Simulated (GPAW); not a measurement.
# TePd (Pm-3m) in GPAW: settings compared, part 2 of 2

GPAW 26.7.0. The steps go on from the part before.

## Step 3: Single point, PBE+U, collinear spin, ferromagnetic start

File run.py:

```python
from ase.dft.bandgap import bandgap
from ase.io import read, write
from ase.units import GPa
from gpaw import GPAW, PW

atoms = read('TePd.xyz')
atoms.set_initial_magnetic_moments([0.5, 0.0])

calc = GPAW(mode=PW(600),
            xc='PBE',
            kpts={'size': (5, 5, 5), 'gamma': True},
            occupations={'name': 'methfessel-paxton', 'order': 0, 'width': 0.05},
            setups={'Pd': ':d,6.0'},
            nbands=22,
            convergence={'density': 1e-05, 'energy': 1e-05},
            maxiter=150,
            txt='gpaw.txt')
atoms.calc = calc
energy = atoms.get_potential_energy()
forces = atoms.get_forces()
stress = atoms.get_stress()
calc.write('gs.gpw')
write('result.traj', atoms)
print(f'Energy: {energy:.6f} eV')
print('Forces (eV/A):')
print(forces.round(4))
print('Stress (GPa):', (stress / GPa).round(3))
print('Moments:', calc.get_magnetic_moments().round(3))
print('Fermi level:', round(calc.get_fermi_level(), 4), 'eV')
print(f'Gap: {bandgap(calc)[0]:.4f} eV, direct: {bandgap(calc, direct=True)[0]:.4f} eV')
```

File TePd.xyz:

```xyz
2
Lattice="3.6310931200 0.0000000000 0.0000000000 0.0000000000 3.6310931200 0.0000000000 0.0000000000 0.0000000000 3.6310931200" Properties=species:S:1:pos:R:3 pbc="T T T"
Pd     0.0000000000      0.0000000000      0.0000000000
Te     1.8155465600      1.8155465600      1.8155465600
```

Potentials or basis: GPAW PAW data sets (gpaw-data 1.2.1), pw.

The run is started by

```sh
$ OMP_NUM_THREADS=1 python run.py
```

The run converged. Its results:

| Quantity | Value |
| --- | --- |
| Free energy | -6.1215 eV |
| Pressure | -9.7 GPa |
| Band gap on the k mesh | none (metal or under the smearing width) |
| Net moment | 0.08 μB per cell |
| Site moments | Pd +0.07; Te +0.01 μB |

Levels at points of the mesh, in eV from the Fermi level:
Spin up:
```tsv
k point	band 7	band 8	band 9	band 10	band 11	band 12	band 13	band 14	band 15	band 16
(0.00, 0.00, 0.00)	-2.40	-2.40	-2.40	-0.32	-0.32	-0.32	2.43	6.64	6.64	13.40
```
Spin down:
```csv
k point,band 9,band 10,band 11,band 12,band 13,band 14
"(0.00, 0.00, 0.00)",-2.18,-0.31,-0.31,-0.31,2.43,6.67
```

Caveat: the U is typed as a test and isn't derived for this compound. The run has no spin-orbit coupling, so splittings on Te are missing.

## Step 4: Single point, PBEsol+U, collinear spin, ferromagnetic start

run.py, as its differences from that of step 3:

```diff
@@ -3,3 +3,5 @@
 from ase.units import GPa
-from gpaw import GPAW, PW
+from gpaw import GPAW, PW, setup_paths
+
+setup_paths.insert(0, '.')
 
@@ -9,3 +11,3 @@
 calc = GPAW(mode=PW(600),
-            xc='PBE',
+            xc='PBEsol',
             kpts={'size': (5, 5, 5), 'gamma': True},
```

TePd.xyz is that of step 3.

Potentials or basis: PAW data sets generated in the run's folder for this functional, pw.

The run is started by

```sh
$ gpaw-setup -f PBEsol Pd Te
$ OMP_NUM_THREADS=1 python run.py
```

The run converged. Its results:

* Free energy: -6.9766 eV
* Pressure: -13.8 GPa
* Band gap on the k mesh: none (metal or under the smearing width)
* Net moment: 0.08 μB per cell
* Site moments: Pd +0.07; Te +0.01 μB

Levels at points of the mesh, in eV from the Fermi level:
Spin up:
```tsv
k point	band 7	band 8	band 9	band 10	band 11	band 12	band 13	band 14	band 15	band 16
(0.00, 0.00, 0.00)	-2.39	-2.39	-2.39	-0.34	-0.34	-0.34	2.32	6.62	6.62	13.31
```
Spin down:
```
           k point  band 7  band 8  band 9  band 10  band 11  band 12  band 13  band 14  band 15  band 16
(0.00, 0.00, 0.00)   -2.18   -2.18   -2.18    -0.33    -0.33    -0.33     2.32     6.64     6.64    13.32
```

Caveat: the U is typed as a test and isn't derived for this compound.

## Step 5: Single point, PBEsol+U, collinear spin, ferromagnetic start

run.py, as its differences from that of step 4:

```diff
@@ -2,4 +2,5 @@
 from ase.io import read, write
-from ase.units import GPa
+from ase.units import Bohr, GPa
 from gpaw import GPAW, PW, setup_paths
+from gpaw.elf import elf_from_dft_calculation
 
@@ -7,3 +8,3 @@
 
-atoms = read('TePd.xyz')
+atoms = read('POSCAR')
 atoms.set_initial_magnetic_moments([0.5, 0.0])
@@ -32 +33,7 @@
 print(f'Gap: {bandgap(calc)[0]:.4f} eV, direct: {bandgap(calc, direct=True)[0]:.4f} eV')
+
+# fields on the real-space grid
+write('density.cube', atoms, data=calc.get_pseudo_density() * Bohr**3)
+write('potential.cube', atoms, data=calc.get_electrostatic_potential())
+write('spin.cube', atoms, data=(calc.get_pseudo_density(spin=0) - calc.get_pseudo_density(spin=1)) * Bohr**3)
+write('elf.cube', atoms, data=elf_from_dft_calculation(calc).data)
```

File POSCAR:

```
TePd
1.0
    3.6310931200      0.0000000000      0.0000000000
    0.0000000000      3.6310931200      0.0000000000
    0.0000000000      0.0000000000      3.6310931200
Pd Te
1 1
Direct
    0.0000000000      0.0000000000      0.0000000000
    0.5000000000      0.5000000000      0.5000000000
```

Potentials or basis: PAW data sets generated in the run's folder for this functional, pw.

The run is started by

```sh
$ gpaw-setup -f PBEsol Pd Te
$ OMP_NUM_THREADS=1 python run.py
```

gpaw.txt:

```text
__  _  _
 | _ |_)|_||  |
 |__||  | ||/\| - 26.7.0

Input parameters:
  mode=PW(ecut=600.0),
  convergence={'density': 1e-05, 'energy': 1e-05},
  kpts=MonkhorstPack(size=(5, 5, 5), gamma=True),
  maxiter=150,
  nbands=22,
  occupations=Occupations(name='methfessel-paxton', order=0, width=0.05),
  setups={'Pd': ':d,6.0'},
  xc=XC(name='PBEsol')

Diagonalizing LCAO Hamiltonian
Converting LCAO to pw mode
   .--------.
  /|        |
 * |        |
 | |   Te   |
 | .--------.
 |/        /
 Pd-------*

Atoms  # Å, Bohr magnetons
|   | symbol |        x |        y |        z |    initial magnetic moments |
|---|--------|----------|----------|----------|-----------------------------|
| 0 |     Pd | 0.000000 | 0.000000 | 0.000000 | ( 0.0000,  0.0000,  0.5000) |
| 1 |     Te | 1.815547 | 1.815547 | 1.815547 | ( 0.0000,  0.0000,  0.0000) |

[... 223 lines left out ...]
dipole moment: (-10.391474, -10.391474, -10.391474)  # |e|*Ang

Total magnetic moment: (0.000000, 0.000000, 0.079891)

Local magnetic moments
|        x |        y |        z |
|----------|----------|----------|
| 0.000000 | 0.000000 | 0.066956 |  # Pd   0
| 0.000000 | 0.000000 | 0.009547 |  # Te   1

Fermi level: 6.372
Eigenvalues  # (at kpt = [0.000, 0.000, 0.000])
| band index |      eig [eV] | occ [0-1] |      eig [eV] | occ [0-1] |
|------------|---------------|-----------|---------------|-----------|
|          0 |       -40.198 |     1.000 |       -40.145 |     1.000 |
|        ... |               |           |               |           |
|          4 |         2.821 |     1.000 |         2.853 |     1.000 |
|          5 |         2.821 |     1.000 |         2.853 |     1.000 |
|          6 |         3.981 |     1.000 |         4.196 |     1.000 |
|          7 |         3.981 |     1.000 |         4.196 |     1.000 |
|          8 |         3.981 |     1.000 |         4.196 |     1.000 |
|          9 |         6.036 |     1.000 |         6.045 |     1.000 |
[... 8 lines left out ...]
|         18 |        21.020 |     0.000 |        21.023 |     0.000 |
|         19 |        21.020 |     0.000 |        21.027 |     0.000 |
|        ... |               |           |               |           |
|         21 |        21.627 |     0.000 |        21.646 |     0.000 |

No gap
No difference between direct/indirect transitions

Forces  # eV/Ang
|       x |       y |       z |
|---------|---------|---------|
| 0.00000 | 0.00000 | 0.00000 |  # Pd   0
| 0.00000 | 0.00000 | 0.00000 |  # Te   1

Stress tensor  # eV/Ang^3
|         x |         y |        z |
|-----------|-----------|----------|
|  0.086206 | -0.000000 | 0.000000 |
| -0.000000 |  0.086206 | 0.000000 |
|  0.000000 |  0.000000 | 0.086206 |

# Writing to gs.gpw (mode='')
```

stdout:

```text
Energy: -6.975705 eV
Forces (eV/A):
[[0. 0. 0.]
 [0. 0. 0.]]
Stress (GPa): [13.812 13.812 13.812  0.     0.    -0.   ]
Moments: [0.067 0.01 ]
Fermi level: 6.3719 eV
Gap: 0.0000 eV, direct: 0.0000 eV
```

What came out:

```yaml
Free_energy: -6.9766 eV
Pressure: -13.8 GPa
Band_gap_on_the_k_mesh: none (metal or under the smearing width)
Net_moment: 0.08 μB per cell
Site_moments: Pd +0.07; Te +0.01 μB
```

Caveat: the U is typed as a test and isn't derived for this compound. The run has no spin-orbit coupling, so splittings on Te are missing.

## Step 6: Summary

```csv
level,potentials or basis,U,fixed moment (μB),gap on the mesh (eV),pressure (GPa),moment (μB)
PBEsol+U,"PAW data sets generated in the run's folder for this functional, pw",Pd d U = 3 eV,2.0,-,-6.2,2.00
PBE+U,"GPAW PAW data sets (gpaw-data 1.2.1), pw",Pd d U = 6 eV,-,none,-9.7,0.08
PBEsol+U,"PAW data sets generated in the run's folder for this functional, pw",Pd d U = 6 eV,-,none,-13.8,0.08
```

Alike in all rows: task single point; spin collinear, ferromagnetic start; cell as given; k mesh 5 × 5 × 5; cutoff (eV) 600; smearing gaussian 0.05 eV.

Caveats: the U is typed as a test and isn't derived for this compound; the total moment is fixed, so each spin has its own Fermi level (some runs).

Total energies depend on the potentials used, so only differences within one code and one set of settings carry meaning.
